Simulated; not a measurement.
Theory: DFT PBE, scalar-relativistic, plane waves, PAW. All cells share a 420 eV cutoff and Γ-centred k meshes spaced about 0.3 Å⁻¹ or finer (0.25 for metals, 2π included). No spin polarisation.

All energies are static (0 K, no zero-point motion).

Compare these two cells of Si₄IrPd, each relaxed at this level.

A.

```
CELL_PARAMETERS angstrom
-2.87939 2.87939 5.73913
2.87939 -2.87939 5.73913
2.87939 2.87939 -5.73913
ATOMIC_POSITIONS crystal
Si 0.62892 0.62500 0.50392
Si 0.12108 0.62500 0.99608
Si 0.62892 0.12500 0.00392
Si 0.12108 0.12500 0.49608
Si 0.87500 0.37108 0.99608
Si 0.37500 0.87892 0.00392
Si 0.87500 0.87892 0.50392
Si 0.37500 0.37108 0.49608
Pd 0.25000 0.75000 0.50000
Pd 0.50000 0.50000 0.00000
Ir 0.75000 0.25000 0.50000
Ir 0.00000 0.00000 0.00000
```

B.

```
CELL_PARAMETERS angstrom
2.03732 1.17625 6.62707
-2.03732 1.17625 6.62707
0.00000 -2.35249 6.62707
ATOMIC_POSITIONS crystal
Si 0.62736 0.62736 0.62736
Si 0.12356 0.12356 0.12356
Si 0.87644 0.87644 0.87644
Si 0.37264 0.37264 0.37264
Pd 0.50000 0.50000 0.50000
Ir 0.00000 0.00000 0.00000
```

Task: Which is lower in energy, and by how much?

Result: They are level within the accuracy (4 meV/atom apart, with A the lower in these runs). A has space group I4_1/amd (No. 141), 15.9 Å³/atom and no gap on its mesh; B has space group R-3m (No. 166), 15.9 Å³/atom and no gap. Counting Si atoms around Ir and Pd (those within 1.25 times the shortest such distance or 1.15 times the sum of covalent radii), A and B both have Pd 8, Ir 8. Both come from trial cells of a structure search.

The k mesh leaves some 4 meV/atom of noise in the energy of each metallic cell. These runs have no spin–orbit coupling, which can matter for Ir. Trial moments fell under 0.15 μB along the way in I4_1/amd and R-3m; another start might hold them. With atoms moved at random, A and B came back.

Wall time of the runs with 6 to 12 atoms in the input, where recorded: PBE single point (2 runs), 11 to 24 s each; PBE cell relaxation (2 runs), 60 to 70 s each. They ran on one thread of Intel Xeon 6975P-C (Granite Rapids). Launch command: `dft run input.yaml --threads 1 --pin off --max-ram 2560MiB --backend cpu --events-out ev --progress --plain --runs-dir out`. The times give a sense of scale, and aren't a controlled comparison. The hosts were shared with other jobs. The program was a development build.
